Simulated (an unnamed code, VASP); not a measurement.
# Al95N95O (V_Al-O_N): VASP beside the unnamed code

One calculation is typed for both programs; each brings its own data sets. How far apart do they land? Of the first pair: The structure shown is the start of the unnamed-code relaxation below; VASP solves that cell, so the two are compared at the walk's first step.

Method: plane waves, with VASP 6.6.1 beside it; PBE, in the unnamed code.

### Step 1. The structure

The cell holds 191 atoms: 95 Al, 95 N and 1 O. Cell: a = 12.521 Å, b = 12.521 Å, c = 15.054 Å, α = 90.0°, β = 90.0°, γ = 120.0°. It derives from AlN (AlN (P6_3mc)). Nearest the centre at fractional (0.417, 0.333, 0.499): N127 at 1.90 Å, N128 at 1.91 Å, N151 at 1.92 Å, O191 at 1.93 Å, Al32 at 3.05 Å, N126 at 3.08 Å, Al27 at 3.09 Å, Al33 at 3.10 Å. The cell carries charge −1.

### Step 2. The unnamed code: relaxation, PBE

The unnamed code runs on its default PAW (the set named soft_2) files.

The two programs are compared at the cell with which this relaxation starts, whose forces are those of its first step.

Contents of input.yaml:

```yaml
crystal:
  lattice:
    - [3.13022621, 0.0, 0.0]
    - [-1.56511311, 2.71085542, 0.0]
    - [0.0, 0.0, 5.01798041]
  atoms:
    - { symbol: Al, position: [0.66666667, 0.33333333, 0.49722245] }
    - { symbol: Al, position: [0.33333333, 0.66666667, 0.99722245] }
    - { symbol: "N", position: [0.33333333, 0.66666667, 0.37877755] }
    - { symbol: "N", position: [0.66666667, 0.33333333, 0.87877755] }
  supercell: [4, 4, 3]
  defects: [{ vacancy: 64 }, { substitution: { at: 54, symbol: O } }]
total_charge: -1
basis:
  ecutwfc: 420
  xc_grid: 2
hamiltonian:
  xc: pbe
kpoints:
  mp_grid: { grid: [1, 1, 1] }
magnetization:
  spin_polarized: true
  initial_magnetization: 1
  spin_locking: { lock_magnetization: hard }
scf:
  occupations: { method: fermi_dirac, width: 0.01 }
  max_iter: 80
output:
  forces: true
  charged_corrections:
    epsilon: [4.48, 4.48, 4.7]
    static_epsilon: [8.29, 8.29, 9.84]
    defect_position: [0.416667, 0.333333, 0.499]
relax:
  f_tol: 0.01
  max_steps: 80
  random_displacement: { amplitude: 0.05, seed: 7 }
checkpoint:
  write: "../qm1_M1.relax_smeared.run"
  compress: false
  write_wavefunctions: true
  write_every: 100000
```

Launch:

```console
$ dft run input.yaml --threads 4 --pin off --max-ram 18841MiB --backend cpu --events-out ev --progress --plain --runs-dir out
```

Numbers of over 12 decimals in the logs are rounded to 6 here.

The log of the run:

```text
Engine: dft, aarch64-unknown-linux-gnu
Pseudopotentials: kind: paw
Pseudopotential: Al, paw, valence charge 3, recommended cutoff 420 eV (normal), Al.paw
Pseudopotential: N, paw, valence charge 5, recommended cutoff 420 eV (normal), N.paw
Pseudopotential: O, paw, valence charge 6, recommended cutoff 420 eV (normal), O.paw
Functional definition: PBE
  parameter kappa = 0.804
  parameter beta = 0.066725
  exchange = pbe_x(kappa = kappa, mu = beta*pi^2/3)
  correlation = pbe_c(beta = beta)
Crystal: 191 atoms, lattice volume = 2043.865 Å³
Basis set: ecut = 420 eV, 39903 PW (Γ), exchange–correlation on 180×180×216 points (8 copies of the dense FFT grid, shifted against one another)
Bands: 575, of which v1, the nominal top of the filled ones, is band 384 counted from 1 (383 counted from 0)
Symmetry: 1 space group operations
k-points: 1
Non-local potential: Al, projectors of the file, l = 0: 2, l = 1: 2, l = 2: 1
Non-local potential: N, projectors of the file, l = 0: 2, l = 1: 2, l = 2: 1
Non-local potential: O, projectors of the file, l = 0: 2, l = 1: 2, l = 2: 1
PAW form: soft (Blöchl's): semilocal exchange-correlation on the pseudo side does not see the compensation charge
PAW one-centre angular grid: Al, 110 points (default); XC on 64 Gauss nodes
PAW one-centre angular grid: N, 110 points (default); XC on 64 Gauss nodes
PAW one-centre angular grid: O, 110 points (default); XC on 64 Gauss nodes
Initial density: superposition of atomic densities (chi_scale 0.1, normalization cell, long waves kept (reshape's long-wave potential 0.35 eV rms))
Starting moments: Σ|m| = 1 μB on 191 of 191 sites
Initial wavefunctions: pseudopotential atomic-orbital guess
Functional: x = pbe(κ = 0.804, μ = 0.219515), c = pbe(β = 0.066725)
SCF iter   1: F=—  HF=-88486.173001 eV  |F-HF|=—  |Δ(HF+E_count)|=         —  Δρ=6.93e-2 (↑6.76e-2 ↓6.93e-2)  dr2=4.80e2  dr2_m=7.23e-1  M=1.000 μB ∫|m|=1.027 μB  β_m=0.30  ethr=3.10e-3  ⟨swp⟩=6.0  Hψ=4996  notcnv=0  defer=132
preconditioner: auto → Resta (q_TF=auto, 2.317 Å⁻¹)  ε∞=3.6  [insulator: Δε(μ)=0.401 eV  Ē_g=13.998 eV  σ=0.010 eV  W_gap=1.00  n_scr=436 (ndim 8)  ℏωp=22.7 eV  f_vac=0.000  D(μ)=0.00/eV (n_scr^D=0)  ε∞_Penn≈3.6]
spin=Collinear: Resta preconditioning applied to the charge; magnetization (m = ρ↑ − ρ↓) channel mixes plain (no charge-response kernel on spin).
SCF iter   2: F=—  HF=-88380.262357 eV  |F-HF|=—  |Δ(HF+E_count)|=    1.06e2  Δρ=3.32e-2 (↑3.21e-2 ↓3.32e-2)  dr2=1.08e2  dr2_m=3.58e-1  M=1.000 μB ∫|m|=1.048 μB  β_m=0.41  ethr=3.10e-3  ⟨swp⟩=2.5  Hψ=2111  notcnv=0  defer=364
SCF iter   3: F=—  HF=-88354.380255 eV  |F-HF|=—  |Δ(HF+E_count)|=    2.59e1  Δρ=1.84e-2 (↑1.57e-2 ↓1.84e-2)  dr2=1.74e1  dr2_m=3.59e-1  M=1.000 μB ∫|m|=1.102 μB  β_m=0.47  ethr=3.10e-3  ⟨swp⟩=2.0  Hψ=2106  notcnv=0  defer=368
SCF iter   4: F=—  HF=-88352.815155 eV  |F-HF|=—  |Δ(HF+E_count)|=    1.57e0  Δρ=1.16e-2 (↑8.73e-3 ↓1.16e-2)  dr2=7.11e0  dr2_m=1.63e-1  M=1.000 μB ∫|m|=1.099 μB  β_m=0.50  ethr=2.27e-3  ⟨swp⟩=3.0  Hψ=2102  notcnv=0  defer=368
SCF iter   5: F=—  HF=-88352.453119 eV  |F-HF|=—  |Δ(HF+E_count)|=   3.62e-1  Δρ=7.86e-3 (↑3.77e-3 ↓7.86e-3)  dr2=3.03e0  dr2_m=1.72e-1  M=1.000 μB ∫|m|=1.148 μB  β_m=0.44  ethr=9.28e-4  ⟨swp⟩=3.0  Hψ=1572  notcnv=0  defer=368
SCF iter   6: F=—  HF=-88352.303075 eV  |F-HF|=—  |Δ(HF+E_count)|=   1.50e-1  Δρ=6.08e-3 (↑1.56e-3 ↓6.08e-3)  dr2=1.60e0  dr2_m=1.34e-1  M=1.000 μB ∫|m|=1.121 μB  β_m=0.37  ethr=3.95e-4  ⟨swp⟩=2.5  Hψ=2097  notcnv=0  defer=368
SCF iter   7: F=—  HF=-88352.227749 eV  |F-HF|=—  |Δ(HF+E_count)|=   7.53e-2  Δρ=3.80e-3 (↑8.14e-4 ↓3.80e-3)  dr2=5.27e-1  dr2_m=6.65e-2  M=1.000 μB ∫|m|=1.121 μB  β_m=0.42  ethr=2.09e-4  ⟨swp⟩=2.0  Hψ=1362  notcnv=0  defer=368
SCF iter   8: F=—  HF=-88352.264067 eV  |F-HF|=—  |Δ(HF+E_count)|=   3.63e-2  Δρ=5.97e-3 (↑5.72e-4 ↓5.97e-3)  dr2=1.44e0  dr2_m=1.55e-1  M=1.000 μB ∫|m|=1.134 μB  β_m=0.35  ethr=6.88e-5  ⟨swp⟩=2.0  Hψ=1367  notcnv=0  defer=368  recentre
SCF iter   9: F=—  HF=-88352.238590 eV  |F-HF|=—  |Δ(HF+E_count)|=   2.55e-2  Δρ=3.06e-3 (↑3.65e-4 ↓3.06e-3)  dr2=3.53e-1  dr2_m=4.21e-2  M=1.000 μB ∫|m|=1.106 μB  β_m=0.44  ethr=6.88e-5  ⟨swp⟩=2.0  Hψ=1350  notcnv=0  defer=368
SCF iter  10: F=—  HF=-88352.242643 eV  |F-HF|=—  |Δ(HF+E_count)|=   4.05e-3  Δρ=2.63e-3 (↑1.39e-4 ↓2.63e-3)  dr2=2.64e-1  dr2_m=3.19e-2  M=1.000 μB ∫|m|=1.102 μB  β_m=0.40  ethr=4.60e-5  ⟨swp⟩=2.0  Hψ=793  notcnv=0  defer=368
SCF iter  11: F=—  HF=-88352.240383 eV  |F-HF|=—  |Δ(HF+E_count)|=   2.26e-3  Δρ=9.22e-4 (↑7.74e-5 ↓9.22e-4)  dr2=3.34e-2  dr2_m=3.85e-3  M=1.000 μB ∫|m|=1.094 μB  β_m=0.56  ethr=3.44e-5  ⟨swp⟩=1.0  Hψ=782  notcnv=0  defer=368
SCF iter  12: F=—  HF=-88352.240420 eV  |F-HF|=—  |Δ(HF+E_count)|=   3.76e-5  Δρ=2.86e-4 (↑3.90e-5 ↓2.86e-4)  dr2=2.95e-3  dr2_m=3.78e-4  M=1.000 μB ∫|m|=1.094 μB  β_m=0.66  ethr=4.36e-6  ⟨swp⟩=1.5  Hψ=783  notcnv=0  defer=368
[...]
- { symbol: Al, position: [0.333408, 0.916298, 0.332663] }
    - { symbol: N, position: [0.333255, 0.916512, 0.126607] }
    - { symbol: N, position: [0.416849, 0.833270, 0.292972] }
    - { symbol: Al, position: [0.417076, 0.833613, 0.499409] }
    - { symbol: Al, position: [0.333350, 0.917202, 0.665539] }
    - { symbol: N, position: [0.333305, 0.915790, 0.459809] }
    - { symbol: N, position: [0.417019, 0.834133, 0.626691] }
    - { symbol: Al, position: [0.416801, 0.833677, 0.832309] }
    - { symbol: Al, position: [0.333415, 0.916715, 0.999394] }
    - { symbol: N, position: [0.333500, 0.916713, 0.792907] }
    - { symbol: N, position: [0.416847, 0.833676, 0.959704] }
    - { symbol: Al, position: [0.666796, 0.083512, 0.165905] }
    - { symbol: Al, position: [0.583610, 0.167491, 0.331945] }
    - { symbol: N, position: [0.583395, 0.166475, 0.126186] }
    - { symbol: N, position: [0.666788, 0.083489, 0.293114] }
    - { symbol: Al, position: [0.666372, 0.083844, 0.499078] }
    - { symbol: Al, position: [0.582805, 0.167465, 0.665590] }
    - { symbol: N, position: [0.581695, 0.166585, 0.459342] }
    - { symbol: N, position: [0.666585, 0.083867, 0.626400] }
    - { symbol: Al, position: [0.666728, 0.083676, 0.832298] }
    - { symbol: Al, position: [0.583591, 0.166767, 0.999143] }
    - { symbol: N, position: [0.583035, 0.166599, 0.793084] }
    - { symbol: N, position: [0.666928, 0.083507, 0.959618] }
    - { symbol: Al, position: [0.666578, 0.333606, 0.165167] }
    - { symbol: Al, position: [0.583037, 0.416934, 0.333671] }
    - { symbol: N, position: [0.583009, 0.416605, 0.125296] }
    - { symbol: N, position: [0.666622, 0.332946, 0.291557] }
    - { symbol: Al, position: [0.665422, 0.333718, 0.499971] }
    - { symbol: Al, position: [0.582117, 0.416604, 0.665132] }
    - { symbol: N, position: [0.601416, 0.426297, 0.455521] }
    - { symbol: N, position: [0.667264, 0.333379, 0.626942] }
    - { symbol: Al, position: [0.667203, 0.333873, 0.832501] }
    - { symbol: Al, position: [0.582586, 0.416457, 0.997530] }
    - { symbol: N, position: [0.587189, 0.418867, 0.794523] }
    - { symbol: N, position: [0.667086, 0.333132, 0.959922] }
    - { symbol: Al, position: [0.666475, 0.583343, 0.165061] }
    - { symbol: Al, position: [0.583275, 0.666449, 0.332374] }
    - { symbol: N, position: [0.583721, 0.667326, 0.125581] }
    - { symbol: N, position: [0.666505, 0.583991, 0.291433] }
    - { symbol: Al, position: [0.665814, 0.583235, 0.499655] }
    - { symbol: Al, position: [0.583386, 0.666666, 0.665971] }
    - { symbol: N, position: [0.584236, 0.668370, 0.459554] }
    - { symbol: N, position: [0.667562, 0.584796, 0.626929] }
    - { symbol: Al, position: [0.667462, 0.583939, 0.832506] }
    - { symbol: Al, position: [0.583639, 0.667165, 0.998735] }
    - { symbol: N, position: [0.583723, 0.667323, 0.793478] }
    - { symbol: N, position: [0.667256, 0.584193, 0.959861] }
    - { symbol: Al, position: [0.666729, 0.833346, 0.165830] }
[...]
- { symbol: Al, position: [0.916843, 0.583572, 0.832254] }
    - { symbol: Al, position: [0.833534, 0.666860, 0.999025] }
    - { symbol: N, position: [0.834289, 0.667588, 0.793167] }
    - { symbol: N, position: [0.916935, 0.583562, 0.959601] }
    - { symbol: Al, position: [0.916536, 0.833177, 0.165961] }
    - { symbol: Al, position: [0.833416, 0.916744, 0.332592] }
    - { symbol: N, position: [0.833523, 0.916870, 0.126316] }
    - { symbol: N, position: [0.916531, 0.833269, 0.292974] }
    - { symbol: Al, position: [0.916649, 0.833618, 0.499407] }
    - { symbol: Al, position: [0.833704, 0.917143, 0.665770] }
    - { symbol: N, position: [0.833829, 0.917479, 0.459804] }
    - { symbol: N, position: [0.917235, 0.834135, 0.626687] }
    - { symbol: Al, position: [0.917000, 0.833684, 0.832311] }
    - { symbol: Al, position: [0.833538, 0.916928, 0.999072] }
    - { symbol: N, position: [0.833635, 0.917093, 0.793103] }
    - { symbol: N, position: [0.916947, 0.833678, 0.959705] }
```

The job ended after 9 min (4 threads of Arm Neoverse V2, shared host; peak memory 6.3 GiB).

### Step 3. VASP: single point, PBE, start cell, pair 1

The same cell, functional, mesh and smearing now go to VASP, with its own data sets.

Lines of VASP's logs that name or quote its potential files are left out.

Contents of INCAR:

```
SYSTEM = Al95N95O
PREC = Accurate
ENCUT = 520
EDIFF = 1E-06
NELM = 200
ISMEAR = -1
SIGMA = 0.01
LREAL = Auto
ALGO = Normal
GGA = PE
NELECT = 767
NBANDS = 528
ISPIN = 2
MAGMOM = -0 -0 0 -0 0 0 0 -0 0 -0 0 0 -0 0 -0 -0 0 0 0 -0 -0 0 0 0 -0 -0 0 0 0 -0 -0 0 -0 -0 0 0 -0 -0 0 0 0 0 -0 0 0 0 0 0 -0 0 -0 -0 0 0 0 0 -0 0 0 0 -0 -0 -0 0 0 0 0 -0 0 -0 0 0 -0 0 -0 -0 -0 -0 -0 0 -0 0 0 -0 -0 -0 0 0 0 0 0 0 0 0 0 0 0 0 0 -0 0 0 0 0.03 -0 0 0 -0 -0 0 -0 -0 0 0 0 0 0 0 0 -0 0 0 0.01 0 0 0 0.23 0.09 0.01 -0 0 0 0.01 0 0 0 0 0 0 0 0 0 0 0 0 0 -0 0 0 0 0.24 -0 0.01 0 0 0 0 0 -0 0 0 0 0 -0 0 -0 0 0 -0 0 -0 0 0 0 0.03 -0 0 -0 0 -0 0.01 -0 0 0 0 0 0 0 0 0 0
LORBIT = 11
LWAVE = .FALSE.
LCHARG = .FALSE.
ISIF = 2
NUPDOWN = 1
LASPH = .TRUE.
GGA_COMPAT = .FALSE.
NCORE = 4
```

Contents of POSCAR:

```
Al95N95O
1.0
   12.5209048466      0.0000000000      0.0000000000
   -6.2604524233     10.8434216755      0.0000000000
    0.0000000000      0.0000000000     15.0539412422
Al N O
95 95 1
Direct
    0.1659930918      0.0801524672      0.1634603829
    0.0861714240      0.1671917827      0.3298975943
    0.1651031926      0.0832418057      0.4960026667
    0.0864152838      0.1701805994      0.6675875665
[... 4 atom lines left out ...]
    0.1665334570      0.3315718145      0.5020800120
[... 16 atom lines left out ...]
    0.3357727058      0.1678175999      0.3295895022
    0.4140248142      0.0851630627      0.4998113038
    0.3369014661      0.1666934160      0.6672540326
[... 3 atom lines left out ...]
    0.3361280623      0.4173072980      0.3349732750
    0.3297126333      0.4126378309      0.6666492740
[... 4 atom lines left out ...]
    0.4156028841      0.5866868587      0.4991058407
[... 10 atom lines left out ...]
    0.5874518617      0.1673511419      0.3333684461
[... 1 atom line left out ...]
    0.5817399505      0.1621227185      0.6657627952
[... 3 atom lines left out ...]
    0.5872082466      0.4192376849      0.3306859592
    0.6692733418      0.3351733529      0.5017773006
    0.5857407825      0.4200478536      0.6679190412
[... 3 atom lines left out ...]
    0.5872515086      0.6684338410      0.3341512976
    0.6681080718      0.5870450482      0.5010144439
    0.5799501444      0.6626231290      0.6646155209
[... 33 atom lines left out ...]
    0.1620576129      0.0810684142      0.2930185477
    0.0832915167      0.1705860987      0.4601307318
    0.1677226088      0.0799785368      0.6264132992
[... 3 atom lines left out ...]
    0.1677328398      0.3354351706      0.2899695787
    0.0871267779      0.4181199566      0.4577407264
    0.1654742453      0.3331202187      0.6230666673
[... 15 atom lines left out ...]
    0.4198049815      0.0820249389      0.2933657657
    0.4134835047      0.0796349184      0.6246148333
    0.3330513356      0.1630228956      0.7913439284
[... 2 atom lines left out ...]
    0.4188099046      0.3373446233      0.2945599381
    0.3341994398      0.4189298485      0.4624778912
    0.4151908310      0.3363734354      0.6260933166
    0.3289846642      0.4149075020      0.7918767456
[... 2 atom lines left out ...]
    0.4149771884      0.5856057424      0.2912439294
    0.3292339229      0.6656139746      0.4583177846
    0.4210937520      0.5860849269      0.6270730600
[... 10 atom lines left out ...]
    0.5794651813      0.1645273100      0.4613923283
[... 4 atom lines left out ...]
    0.6633965020      0.3304891304      0.2908112188
    0.5856137352      0.4208082224      0.4610422539
    0.6632945109      0.3298369377      0.6245666732
    0.5796002858      0.4167684459      0.7918671136
[... 2 atom lines left out ...]
    0.6662063452      0.5866482177      0.2944183805
    0.5814605270      0.6622682595      0.4586331838
    0.6641120680      0.5844529697      0.6281752299
[... 16 atom lines left out ...]
    0.8300232588      0.4177284750      0.4591018982
[... 5 atom lines left out ...]
    0.8324506589      0.6623058860      0.4595763919
[... 9 atom lines left out ...]
    0.3288039003      0.1639191994      0.4591171102
```

Contents of KPOINTS:

```
Automatic mesh
0
Gamma
1 1 1
0 0 0
```

The projector-augmented-wave data sets are Al, N and O (PBE family, release 64).

Launch:

```console
$ mpirun -np 16 vasp_gam
```

The log of the run:

```text
[banner, memory and clock lines left out]
running   16 mpi-ranks, on    1 nodes
[...]
LDA part: xc-table for (Slater+PW92), standard interpolation
 POSCAR, INCAR and KPOINTS ok, starting setup
[...]
entering main loop
       N       E                     dE             d eps       ncg     rms          rms(c)
DAV:   1     0.543039070357E+04    0.54304E+04   -0.40624E+05  2128   0.140E+03
DAV:   2    -0.101438844392E+04   -0.64448E+04   -0.60628E+04  2696   0.314E+02
DAV:   3    -0.161675058460E+04   -0.60236E+03   -0.59637E+03  2552   0.990E+01
DAV:   4    -0.162968653634E+04   -0.12936E+02   -0.12883E+02  2528   0.159E+01
DAV:   5    -0.162993587395E+04   -0.24934E+00   -0.24899E+00  2568   0.217E+00BRMIX: very serious problems
 the old and the new charge density differ
 old charge density:   766.00000 new  767.00000
    0.837E+01
DAV:   6    -0.140376149924E+04    0.22617E+03   -0.92977E+02  2464   0.345E+01    0.301E+01
DAV:   7    -0.140420462490E+04   -0.44313E+00   -0.34036E+01  2520   0.765E+00    0.212E+01
DAV:   8    -0.140392944238E+04    0.27518E+00   -0.72978E+00  2592   0.309E+00    0.134E+01
DAV:   9    -0.140373143082E+04    0.19801E+00   -0.32920E+00  2600   0.260E+00    0.456E+00
[...]
DAV:  22    -0.140370868535E+04    0.90088E-05   -0.12678E-04  2520   0.474E-03    0.305E-02
DAV:  23    -0.140370868639E+04   -0.10452E-05   -0.41962E-06  1784   0.281E-03    0.323E-03
DAV:  24    -0.140370868679E+04   -0.39498E-06   -0.75872E-07  1312   0.132E-03
   1 F= -.14037087E+04 E0= -.14037020E+04  d E =-.133241E-01  mag=     0.9995
```

Hardware: 16 MPI ranks of Intel Xeon Platinum 8488C (Sapphire Rapids), shared host.

From OUTCAR (step 3):

```text
 magnetization (x)
# of ion       s       p       d       tot
------------------------------------------
    1       -0.000  -0.000   0.000  -0.000
    2       -0.000   0.000   0.000  -0.000
    3       -0.000  -0.000   0.000  -0.000
    4       -0.000  -0.000   0.000  -0.000
    5        0.000   0.000   0.000   0.000
    6       -0.000   0.000   0.000   0.000
[...]
189       -0.000   0.000   0.000   0.000
  190       -0.000   0.000   0.000   0.000
  191       -0.000   0.001   0.000   0.001
--------------------------------------------------
tot          0.035   0.627   0.000   0.662
```

The run ends at a pressure of 0.88 GPa, with forces up to 3.0 eV/Å.

### Step 4. Differences

Known differences besides the potentials themselves: VASP starts from the moments at which the unnamed code ended; the cutoff is 420 eV in the unnamed code and 520 eV in VASP (PREC = Accurate, projectors in real space). Total energies have different zeros and are not compared.

Forces on 9 of the 191 atoms, those with the largest forces and the largest differences (eV/Å; atoms numbered as in POSCAR):

| atom | unnamed code x, y, z | VASP x, y, z |
| --- | --- | --- |
| Al3 | 0.106, 0.832, 0.777 | 0.090, 0.827, 0.790 |
| Al9 | 1.636, 1.188, -1.452 | 1.632, 1.182, -1.450 |
| Al27 | 0.083, 0.212, -0.339 | 0.090, 0.212, -0.328 |
| Al55 | -1.087, -0.023, 2.075 | -1.083, -0.027, 2.072 |
| Al56 | -2.281, 0.153, -1.092 | -2.279, 0.148, -1.089 |
| Al57 | -1.945, -1.319, -1.809 | -1.940, -1.317, -1.810 |
| N128 | 0.884, -0.897, 2.131 | 0.888, -0.901, 2.137 |
| N151 | 2.027, 0.406, -0.989 | 2.037, 0.408, -0.993 |
| O191 | 0.306, -2.129, -1.097 | 0.311, -2.145, -1.103 |

The forces differ by 3.1 meV/Å r.m.s., which is 0.4 % of the r.m.s. force of 0.750 eV/Å (both taken over all components). Moments aren't recorded for both runs of this pair, so they may hold unlike magnetic states. The cell carries a charge of -1 e against a uniform background, so its pressure also hangs on how the neutralising background is counted, and in a defect's cell a gap may be the spacing between its levels.

### Step 5. The unnamed code: relaxation, PBE

This run makes the geometry at which the two programs are then compared.

The structure compared here is the end of the unnamed-code relaxation.

This is the run of step 2 again, met here at its other cell.

(Part 1 of 2 ends here.)

[Lines on the potential files, build, host, timing and source positions are cut from VASP's logs without a mark.]

[Logs are printed without paths, hosts, clocks, repeated set-up lines and the standing remarks that a program may print on its own settings, such as how far it seeks lower states.]

[Hosts, paths, dates, database ids (printed as entryN), source tags and the programs' standing remarks are cut or masked in the printed files.]

[VASP runs that did not converge can be left out without a line of their own.]
